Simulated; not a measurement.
Method: DFT PBE, scalar-relativistic, plane waves, PAW. All cells share a 420 eV cutoff and Γ-centred k meshes spaced at most about 0.3 Å⁻¹ (2π included). No spin polarisation.

All energies are static (0 K, no zero-point motion).

Question: Order these relaxed structures of Sn3GeO8 by energy, lowest first, with the energy over the lowest of them.
A.

```xyz
12
Lattice="3.5482 2.0486 2.9880 -3.5482 2.0486 2.9880 0.0000 -4.0971 2.9880" Properties=species:S:1:pos:R:3 pbc="T T T"
Sn    1.7741   -1.0243    2.9880
Sn    0.0000    2.0486    2.9880
Sn   -1.7741   -1.0243    2.9880
Ge    0.0000    0.0000    0.0000
O     0.0000    0.0000    3.1519
O    -1.8908   -1.7306    4.9900
O     2.4441   -0.7721    4.9900
O    -0.5534    2.5027    4.9900
O     0.0000    0.0000    5.8121
O     1.8908    1.7306    3.9740
O    -2.4441    0.7721    3.9740
O     0.5534   -2.5027    3.9740
```

B.

```xyz
12
Lattice="4.6934 0.0000 0.0000 0.0000 5.7200 0.0000 -0.1157 0.0000 5.1885" Properties=species:S:1:pos:R:3 pbc="T T T"
Sn   -0.0578    1.0002    2.5943
Sn    2.2888    3.7639    2.5943
Sn    0.0000    4.7737    0.0000
Ge    2.3467    1.9430    0.0000
O     3.3119    2.2224    3.5977
O     1.0694    0.6825    4.3503
O     3.5083    0.6825    0.8383
O     1.2658    2.2224    1.5908
O     3.3897    3.4081    0.8665
O     1.0124    5.1066    1.7393
O     3.5653    5.1066    3.4492
O     1.1880    3.4081    4.3220
```

Answer: B (0 meV/atom), A (93 meV/atom). Forms: B P2; A R-3. Counting O atoms around Ge and Sn (those within 1.25 times the shortest such distance or 1.15 times the sum of covalent radii, 1.27 where that leaves under three): B has Sn 6, Ge 6; A has Sn 6, Ge 6. Both come from invented guesses. Shaken at random and relaxed again, A came back. Shaken at random and relaxed again, B came back. The lowest form computed isn't among them: it has Sn and Ge ordered on rutile sites, space group Cmmm (No. 65), 11.8 Å³/atom and lies 16 meV/atom below the best shown.

Cells without such a test can be saddle points. Some candidate types were left out of the draw beforehand, so a known form may be missing.
